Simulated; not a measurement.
A crystal relaxed with r2SCAN in a PAW code has space group I-42d (No. 122) and a = 5.728 Å, c = 11.163 Å.

```
atom  site       x       y       z
   B    4a  0.0000  0.0000  0.0000
  Xx    8d  0.2024  0.2500  0.1250
  Ga    4b  0.5000  0.5000  0.0000
```

The r2SCAN gap is indirect, 0.56 eV (Γ to Γ–M (0.34 of the way from Γ)), below the direct gap of 0.60 eV at Γ. HSE06 gives an indirect gap of 0.88 eV, from Γ to Γ–M (0.34 of the way from Γ); the least direct gap is 0.92 eV at Γ. With PBE the valence top lies at Γ and the conduction bottom at Γ–M (0.33 of the way from Γ), 0.39 eV higher; the smallest vertical gap, at Γ, is 0.43 eV. Meshes: r2SCAN 6×6×6, HSE06 4×4×4, PBE 6×6×6.

**Question.** Which element is Xx?
A. P
B. As
C. Sb
D. Ta

**Answer.** C. Xx is Sb: GaBSb2 as one 8-atom ordering (I-42d) on the zincblende lattice. B is surrounded by 4 Sb at 2.31 Å; Sb is surrounded by 2 B at 2.31 Å and 2 Ga at 2.63 Å; Ga is surrounded by 4 Sb at 2.63 Å.

The calculation is spin-unpolarised, and the structure need not be a phase that has been made.

Spin-orbit coupling is left out, which matters wherever the heavy atoms make up the band edges.

Where an edge lies off the special points, it is a point of the mesh or the k point where a search put PBE's edge or least direct gap, reused for the other functionals, whose own edges may lie a little apart.

Cost: 6 timed runs behind this (inputs of 8 atoms) took 28 s to 10 min of wall time each (median 1.7 min), on 4 threads of Intel Xeon at 2.5 GHz (Skylake/Cascade Lake). Of these: PBE band structure, 28 s; r2SCAN single point, 30 s; PBE relaxation, 62 s; r2SCAN relaxation, 2.4 min; HSE06 single point, 8.5 min. Each time covers all that its run computed. The hosts were shared with other jobs. The program was a development build.
